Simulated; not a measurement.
Level of theory: DFT PBE, scalar-relativistic, plane waves, PAW. All cells share a 420 eV cutoff and Γ-centred k meshes spaced at most about 0.3 Å⁻¹ (about 0.25 or finer for metals, 2π included). No spin polarisation.

These are static total energies at zero pressure.

Two relaxed structures of B3Rh:

1.

```cif
data_structure
_symmetry_space_group_name_H-M 'Pm-3m'
_symmetry_Int_Tables_number 221
_cell_length_a 3.1925
_cell_length_b 3.1925
_cell_length_c 3.1925
_cell_angle_alpha 90.000
_cell_angle_beta 90.000
_cell_angle_gamma 90.000
_cell_volume 32.54
loop_
_atom_site_label
_atom_site_type_symbol
_atom_site_symmetry_multiplicity
_atom_site_Wyckoff_symbol
_atom_site_fract_x
_atom_site_fract_y
_atom_site_fract_z
_atom_site_occupancy
B1 B 3 c 0.50000 0.00000 0.50000 1
Rh1 Rh 1 a 0.00000 0.00000 0.00000 1
```

2.

```cif
data_structure
_symmetry_space_group_name_H-M 'Pm-3m'
_symmetry_Int_Tables_number 221
_cell_length_a 4.0314
_cell_length_b 4.0314
_cell_length_c 4.0314
_cell_angle_alpha 90.000
_cell_angle_beta 90.000
_cell_angle_gamma 90.000
_cell_volume 65.52
loop_
_atom_site_label
_atom_site_type_symbol
_atom_site_symmetry_multiplicity
_atom_site_Wyckoff_symbol
_atom_site_fract_x
_atom_site_fract_y
_atom_site_fract_z
_atom_site_occupancy
B1 B 3 c 0.00000 0.50000 0.50000 1
Rh1 Rh 1 b 0.50000 0.50000 0.50000 1
```

Question: Which would you expect to be lower, and how large is the difference?

Answer: Cell 1 is lower, by 217 meV/atom. Cell 1 has the Cu3Au (L1_2) type, space group Pm-3m (No. 221), 8.1 Å³/atom and no gap on its mesh; cell 2 has the anti-ReO3 type, space group Pm-3m (No. 221), 16.4 Å³/atom and a gap of 0.79 eV. Counting B atoms around Rh (those within 1.25 times the shortest such distance or 1.15 times the sum of covalent radii), cell 1 has Rh 12 and cell 2 has Rh 6. The denser one is the lower, and pressure would at first widen the difference. Even the lower one lies +0.87 eV/atom against the reference forms of the elements (uncorrected), so neither is stable at this level. In cell 1, around B lie 4 Rh at 2.26 Å and 8 B at 2.26 Å; Rh is surrounded by 12 B at 2.26 Å. In cell 2, B has 2 Rh at 2.02 Å; Rh is surrounded by 6 B at 2.02 Å. Both come from invented guesses. The lowest form computed isn't among them: it has space group P-6m2 (No. 187), 8.4 Å³/atom and lies 0.97 eV/atom below the best shown.

Kohn–Sham gaps at this level usually fall short of measured ones. Cells relaxed within their symmetry can be saddle points. Some types were kept out of the candidates beforehand, so the set may lack a known form.
